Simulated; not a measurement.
# From formation energies to a reaction energy: Te2Pb5Se3

Method: DFT PBE, scalar-relativistic, plane waves, PAW. Settings: cutoff 420 eV, Γ-centred meshes spaced at most about 0.3 Å⁻¹ (2π included), Gaussian smearing. No spin polarisation.

Formation energies are uncorrected and refer to the elements' standard structures at the same level.

All energies are static (0 K, no zero-point motion). These runs have no spin–orbit coupling, which can matter for Pb and Te. The reference forms of Se and Te are held partly by dispersion forces, which this level lacks.

A trial structure of Te2Pb5Se3 (reached from: Te and Se ordered on rock salt sites; relaxed: space group I4/mmm (No. 139), a = 4.508 Å, c = 31.807 Å) has a formation energy of -0.476 eV/atom. At its composition the lowest mixture among the elements and 6 reference phases computed alike (others may be missing) consists of these:

```csv
phase,source,ΔE_f (eV/atom)
PbSe (Fm-3m),Materials Project,-0.565
TePb (Fm-3m),textbook type,-0.408
```

Problem. Write the balanced decomposition and find its energy per atom, per formula unit and per mole of formula units.

Solution. Balancing Te, Pb and Se gives Te2Pb5Se3 → 3 PbSe + 2 TePb. The left side holds 10 atoms, and the products take 6/10 (PbSe) and 4/10 (TePb) of them. The mixture therefore lies at 6/10 × (-0.565) + 4/10 × (-0.408) = -0.502 eV/atom. The reaction energy is -0.502 − (-0.476) = -0.026 eV/atom. Times 10 atoms that is -0.260 eV per Te2Pb5Se3, and times 96.485 it is -25 kJ per mole of Te2Pb5Se3. Decomposition is downhill, so the trial structure is unstable against this mixture. A margin this small is within the errors of the functional.
